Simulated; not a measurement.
# Trial structures of EuSiF: starts and ends

Computed with DFT PBE, scalar-relativistic, plane waves, PAW. Settings: cutoff 420 eV, Γ-centred meshes spaced at most about 0.3 Å⁻¹, and about 0.25 Å⁻¹ or finer for metals (2π included), Gaussian smearing. Collinear spin in cells that started with moments and kept them past the coarse steps, no spin elsewhere.

Each guess was relaxed in cell and atoms at zero pressure, within the symmetry of its start. Temperature and zero-point effects are left out. Coordination counts F atoms around Eu and Si (those within 1.25 times the shortest such distance or 1.15 times the sum of covalent radii, 1.27 where that leaves under three; the shortest distance is added where it exceeds 1.18 times the sum of covalent radii).

```csv
guess,made from,start group,V start (Å³/atom),end group,V end (Å³/atom),coordination at the end,gap on mesh (eV),largest moment (μB),E over the lowest end (meV/atom)
1,YSnAu type,P6_3mc,18.7,P6_3mc,22.3,"Eu 3, Si 1",0,6.6,0
2,TbZnSi type,P-6m2,20.1,P-6m2,20.0,"Eu 6 from 3.1 Å, Si 3 from 2.6 Å",0,6.7,305
3,LuCoC type,P4/mmm,17.6,P4/mmm,26.9,"Eu 8 from 3.7 Å, Si 2 from 2.2 Å",0,6.8,433
4,PrCuSi type,P-6m2,20.6,?,?,?,?,?,?
5,CeCuSn type,P6_3/mmc,19.1,P6_3/mmc,20.8,"Eu 6 from 3.2 Å, Si 3 from 2.4 Å",0,6.8,323
```

Guess 4 as it starts:

```xyz
3
Lattice="4.1432 0.0000 0.0000 -2.0716 3.5881 0.0000 0.0000 0.0000 4.1544" Properties=species:S:1:pos:R:3 pbc="T T T"
Eu    0.0000    2.3921    2.0772
Si    0.0000    0.0000    2.0772
F     2.0716    1.1960    0.0000
```

Problem. Fill in the missing row: what does this guess relax into, and where does it rank?

Solution. It ends in space group P-6m2 (No. 187), with a = 4.961 Å, c = 3.011 Å, 21.4 Å³/atom and no gap, with moments up to 6.8 μB. It lies 0.75 eV/atom over the lowest end, above guess 3 and so the highest of the set. The shortest distance is 2.86 Å (Eu–Si) in this end and 1.89 Å (Si–F) in the lowest (guess 1).

```cif
data_structure
_symmetry_space_group_name_H-M 'P-6m2'
_symmetry_Int_Tables_number 187
_cell_length_a 4.9609
_cell_length_b 4.9609
_cell_length_c 3.0110
_cell_angle_alpha 90.000
_cell_angle_beta 90.000
_cell_angle_gamma 120.000
_cell_volume 64.17
loop_
_atom_site_label
_atom_site_type_symbol
_atom_site_symmetry_multiplicity
_atom_site_Wyckoff_symbol
_atom_site_fract_x
_atom_site_fract_y
_atom_site_fract_z
_atom_site_occupancy
Eu1 Eu 1 b 0.00000 0.00000 0.50000 1
Si1 Si 1 f 0.66667 0.33333 0.50000 1
F1 F 1 c 0.33333 0.66667 0.00000 1
```

Energies over the elements count from the elements' standard structures at the same level (F₂ as a molecule), with no fitted energy shifts.

Problem. Is the lowest end bound against the elements?

Solution. Yes: its formation energy is −1.21 eV/atom. Whether it is stable depends on the other phases of the system, which aren't compared here.

The 4f shell of Eu is treated without a Hubbard U, which places its levels poorly. Another magnetic order may lie lower. Cells relaxed within their symmetry can be saddle points. A lower structure may well exist outside this small set. Some structure types and database cells were kept out of the candidates from the start, so a known form may be missing.

Run times: 5 of the runs behind this (PBE cell relaxation; inputs of 3 to 6 atoms) took 63 s to 4.9 min of wall time each (median 3.1 min), on one thread of Intel Xeon 6975P-C (Granite Rapids). Launch command: `dft run input.yaml --threads 1 --pin off --max-ram 2560MiB --backend cpu --events-out ev --progress --plain --runs-dir out`. The hosts were shared, and the program was a development build.
